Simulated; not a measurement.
## Calculated 137Ba NMR of the central transition for BaTiO3

Cell: an entry of the Crystallography Open Database (COD) whose atoms were relaxed with PBE, the cell held.

```
Ba Ti O
1.0
     3.99980    0.00000    0.00000
     0.00000    3.99980    0.00000
     0.00000    0.00000    4.01800
Ba Ti O
1 1 3
Direct
  0.00000 0.00000 0.99703
  0.50000 0.50000 0.48265
  0.50000 0.50000 0.02227
  0.50000 0.00000 0.51302
  0.00000 0.50000 0.51302
```

Atoms are numbered from 1 in the order listed; like atoms form one site, named after its first atom.

All values are calculated (DFT, PBEsol, plane waves and PAW, scalar-relativistic, 420 eV cutoff, Γ-centred 8×8×8 k-points, Fermi–Dirac smearing 0.02 eV), not measured.

137Ba has I = 3/2 and Q = 236.0 mb (Pyykkö 2018); at 35.2 T its Larmor frequency is ν₀ = 167.7 MHz (from the bare nuclear moment; shielding lowers the observed one by a per cent or two). Only the quadrupole interaction is simulated: positions count from each site's isotropic chemical shift, and J coupling is left out, as are shift anisotropy and dipolar coupling, which fast spinning averages.

Task: Give C_Q, η, the quadrupolar product P_Q = |C_Q|(1 + η²/3)^½, the second-order isotropic shift and the breadth of the pattern (fast magic-angle spinning) for each Ba site.

Result: 

```json
{"site": "Ba", "first shell": "12 O at 2.79–2.88 Å", "C_Q (MHz)": "-3.97", "η": "0.00", "P_Q (MHz)": "3.97", "δ_QIS (ppm)": "-14.0", "breadth (kHz)": "5.04"}
```

δ_QIS = −(ν_Q²/30ν₀²)[I(I+1) − 3/4](1 + η²/3) × 10⁶ ppm with ν_Q = 3|C_Q|/[2I(2I−1)]; it falls as 1/B₀² in ppm, and the breadth as 1/B₀ in kHz.

An axis of threefold or higher order runs through Ba, so V_zz lies along it and η is zero.

Without spin–orbit coupling (the program notes it for Ba) the gradients can shift by some per cent, and by up to a factor of two, as the program warns.

The run took 14 s of wall time (13 s of CPU time) and 0.54 GiB at its peak, on 1 thread of Intel Xeon Platinum 8488C (Sapphire Rapids) (x86_64; 16 cores open to the job, memory cap 3.0 GiB, no GPU), a shared host with a load of 0.3 a core.
